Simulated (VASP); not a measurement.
Wanted: the native input for a VASP 6.6.1 run.

- Task: single point
- Functional: PBE
- Potentials or basis: VASP PAW PBE potentials, release 64 (Th, N)
- Cutoff: 520 eV
- k mesh: 10 × 10 × 10
- Occupations: gaussian, width 0.05 eV
- Spin: no spin polarisation
- Dipole correction: no
- Further INCAR settings: ALGO = Normal; EDIFF = 1e-06; NBANDS = 16

The structure of ThN lies in POSCAR:

```
ThN
1.0
    0.0000000000      2.8656986358      2.8656986358
    2.8656986358      0.0000000000      2.8656986358
    2.8656986358      2.8656986358      0.0000000000
Th N
1 1
Direct
    0.0000000000      0.0000000000      0.0000000000
    0.2500000000      0.2500000000      0.2500000000
```

The cell comes from a database or a generator and needn't be the stable form of this composition.

The input as run:

INCAR

```
SYSTEM = ThN
PREC = Accurate ; ENCUT = 520
EDIFF = 1E-6 ; ISMEAR = 0
SIGMA = 0.05 ; LREAL = .FALSE.
LASPH = .TRUE. ; NELM = 60
ALGO = Normal ; ISIF = 2
LWAVE = .FALSE. ; LCHARG = .FALSE.
GGA = PE ; NBANDS = 16
```

KPOINTS

```
regular mesh
0
G
  10 10 10
  0 0 0
```

Potentials or basis: VASP PAW PBE potentials, release 64 (Th, N).

Run with:

```sh
$ cat potpaw_PBE.64/Th/POTCAR potpaw_PBE.64/N/POTCAR > POTCAR
$ mpirun -np 1 vasp_std > vasp.out
```

Results of the run:

```json
{
  "Pressure": "-8.6 GPa",
  "Band gap on the k mesh": "none (metal or under the smearing width)"
}
```

Caveat: spin-orbit coupling is left out, which moves the levels of the heavy elements.

Wall time 62 s on 1 thread of AMD EPYC 7R43 64-Core Processor (Zen 3) (shared host), peak memory 0.17 GiB.
